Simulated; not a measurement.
# FeCoC₆N₆: from a guess to a relaxed structure

Level of theory: DFT PBE, scalar-relativistic, plane waves, PAW. Cutoff 420 eV, Gaussian smearing, Γ-centred meshes. Cell and atoms relax first on a coarse mesh and then on a finer one. In between, the cell is made exact in the group found at 0.06 Å. In metals the finer mesh still leaves noise of several meV/atom or more. The steps can't lower the symmetry of their start. Collinear spin, starting moments Fe 4.0; Co 3.0 μB.

The cell of FeCoC₆N₆ is invented: cyanide-bridged rock-salt net of two metals, 0 guest cations a cell (Fm-3m, No. 225). Its size is a rough estimate.

```cif
data_structure
_symmetry_space_group_name_H-M 'P 1'
_symmetry_Int_Tables_number 1
_cell_length_a 7.2344
_cell_length_b 7.2344
_cell_length_c 7.2344
_cell_angle_alpha 60.000
_cell_angle_beta 60.000
_cell_angle_gamma 60.000
_cell_volume 267.73
loop_
_atom_site_label
_atom_site_type_symbol
_atom_site_fract_x
_atom_site_fract_y
_atom_site_fract_z
_atom_site_occupancy
Fe1 Fe 0.00000 0.00000 0.00000 1
Co1 Co 0.50000 0.50000 0.50000 1
C1 C 0.81058 0.18942 0.18942 1
C2 C 0.18942 0.81058 0.18942 1
C3 C 0.18942 0.18942 0.81058 1
C4 C 0.18942 0.81058 0.81058 1
C5 C 0.81058 0.18942 0.81058 1
C6 C 0.81058 0.81058 0.18942 1
N1 N 0.69622 0.30378 0.30378 1
N2 N 0.30378 0.69622 0.30378 1
N3 N 0.30378 0.30378 0.69622 1
N4 N 0.30378 0.69622 0.69622 1
N5 N 0.69622 0.30378 0.69622 1
N6 N 0.69622 0.69622 0.30378 1
```

Formation energies are uncorrected and refer to the elements' standard structures at the same level (N₂ as a molecule).

Question: Where does the relaxation end?

Answer: The symmetry stays Fm-3m (No. 225). The volume per atom shrinks by 10.1 %, from 19.1 to 17.2 Å³. The shortest distance goes from 1.17 Å (C–N) to 1.16 Å (C–N). Conventional cell: a = 9.873 Å. Fe is surrounded by 6 C at 1.90 Å; around Co lie 6 N at 1.87 Å; C is surrounded by 1 N at 1.16 Å and 1 Fe at 1.90 Å; around N lie 1 C at 1.16 Å and 1 Co at 1.87 Å.

```
Fe Co C N
1.0
     0.00000    4.93658    4.93658
     4.93658    0.00000    4.93658
     4.93658    4.93658    0.00000
Fe Co C N
1 1 6 6
Direct
  0.00000 0.00000 0.00000
  0.50000 0.50000 0.50000
  0.80745 0.19255 0.19255
  0.19255 0.80745 0.19255
  0.19255 0.19255 0.80745
  0.19255 0.80745 0.80745
  0.80745 0.19255 0.80745
  0.80745 0.80745 0.19255
  0.68951 0.31049 0.31049
  0.31049 0.68951 0.31049
  0.31049 0.31049 0.68951
  0.31049 0.68951 0.68951
  0.68951 0.31049 0.68951
  0.68951 0.68951 0.31049
```

Question: Give its energy and gap.

Answer: The formation energy is +0.37 eV/atom, the gap on the 8×8×8 mesh of the 14-atom cell is 0 eV (a metal) and the net moment per atom is 0.07 μB. The moment by site is Fe 0.7; Co 0.1 μB.

It can't be a ground state, since the elements alone are lower.

The last run used collinear spin and Gaussian smearing of 0.10 eV. In such compounds of Co and Fe a zero gap at this level may well be an artefact, since no Hubbard U is applied. The reference form of C is held partly by dispersion forces, which this level lacks. Another magnetic order may lie lower. Symmetry constrained the relaxation, so the result can be a saddle point. In all, the 3 runs took 5.2 min on 1 thread of Intel(R) Xeon(R) CPU @ 2.80GHz (Skylake/Cascade Lake), on a shared host. Site moments count only spheres around the atoms; the net moment includes the space between them.
